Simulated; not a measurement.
# AlO: single point with PBE

The system is AlO.

```
CELL_PARAMETERS angstrom
2.76919 0.00000 0.00000
0.00000 2.76919 0.00000
0.00000 0.00000 2.76919
ATOMIC_POSITIONS crystal
Al 0.48773 0.49338 0.49588
O 0.00031 0.00287 0.98264
```

The cell was built by a generator and needn't be a form met in nature.

The cell isn't the ideal one: atoms moved at random, drawn with an rms of 0.05 Å.

| Item | Value |
| --- | --- |
| Program | unnamed code |
| Task | single point |
| Functional | PBE |
| Potentials or basis | built-in PAW |
| Cutoff | 420 eV (not typed: the program's choice for these potentials) |
| k mesh | 10 × 10 × 10 |
| Occupations | fermi-dirac, width 0.05 eV |
| Spin | no spin polarisation |

* Pressure: 0.0 GPa
* Largest force: 0.331 eV/Å
* Band gap on the k mesh: none (metal or under the smearing width)

Forces in eV/Å, atoms in the order of the input:
```
Al  -0.202 -0.153  0.213
O    0.202  0.153 -0.213
```

Levels at points of the mesh, in eV from the Fermi level:
```
              k point  band 1  band 2  band 3  band 4  band 5  band 6  band 7  band 8  band 9
   (0.00, 0.00, 0.00)  -21.15   -4.93   -4.40   -4.40   -4.39    5.65    5.65   11.11   11.11
  (0.00, 0.00, -0.50)  -20.11  -10.19   -3.84   -3.84    0.17    2.19    8.61    9.75    9.76
  (0.00, -0.50, 0.00)  -20.11  -10.19   -3.84   -3.84    0.17    2.18    8.61    9.75    9.76
 (0.00, -0.50, -0.50)  -19.37   -7.94   -7.94   -3.35   -2.39    5.01    5.02    8.04   13.43
  (-0.50, 0.00, 0.00)  -20.11  -10.19   -3.84   -3.84    0.17    2.19    8.61    9.75    9.76
 (-0.50, 0.00, -0.50)  -19.37   -7.94   -7.94   -3.35   -2.39    5.01    5.02    8.03   13.42
 (-0.50, -0.50, 0.00)  -19.37   -7.94   -7.94   -3.35   -2.39    5.01    5.02    8.04   13.43
(-0.50, -0.50, -0.50)  -18.76   -6.41   -6.40   -6.40    0.69    0.70    0.71    4.48   12.65
```

It took 7.8 s on 2 threads of Intel(R) Xeon(R) Processor @ 2.50GHz (Skylake/Cascade Lake) (shared host), peak memory 0.43 GiB.

Caveat: the pressure holds a Pulay correction of +0.6 GPa for the finite cutoff; an odd number of electrons without spin polarisation forces a metal; a magnetic or distorted state may lie lower.
